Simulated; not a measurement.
Ionic part of the dielectric constant of GeS, mode by mode

These are results of an electronic-structure code, DFT PBE, scalar-relativistic, plane waves, PAW, not measurements. Settings: 420 eV plane-wave cutoff, Γ-centred 6×6×6 mesh, fixed occupations. No spin polarisation. Phonons by linear response, acoustic sum rule imposed.

Space group Fdd2 (No. 43), orthorhombic, a = 11.721 Å, b = 12.009 Å, c = 6.871 Å. Around Ge lie 3 S at 2.41–2.45 Å; S is surrounded by 3 Ge at 2.41–2.45 Å.

The cell was found from a structure generator's guess, not taken from experiment.

The primitive cell has V = 241.78 Å³ and ε∞,xx = 6.167. Each polar mode adds Δε = (4.92064×10⁷/V)·S/ν² along x, with S its oscillator strength in e²/amu, ν in cm⁻¹ and V in Å³.

Q: From these modes, find each Δε and ε0,xx.
```tsv
ν (cm⁻¹)	S_xx (e²/amu)
67.10	0.00248
93.28	0.01448
219.03	0.6395
274.39	0.04504
321.88	0.00966
```

A:
| ν (cm⁻¹) | Δε |
| --- | --- |
| 67.10 | 0.11 |
| 93.28 | 0.34 |
| 219.03 | 2.71 |
| 274.39 | 0.12 |
| 321.88 | 0.02 |

The sum is 3.30, so ε0,xx = 9.47; the run's tensor has 9.47.

Q: Where do the longitudinal modes lie for a wave vector along x?

A: At 67.48, 94.92, 257.19, 282.25, 322.75 cm⁻¹. The Lyddane–Sachs–Teller product Π(ν_LO/ν_TO)² = 1.54 agrees with ε0/ε∞ = 1.54.

The PBE phonon run behind this took 13 min (wall time) on 4 threads of Arm Neoverse V2, with a peak memory of 5.7 GiB. Command: `dft run input.yaml --threads 4 --pin off --max-ram 8192MiB --backend cpu --events-out ev --progress --plain --runs-dir out`. The host was shared, so the time is rough. The program was a development build.
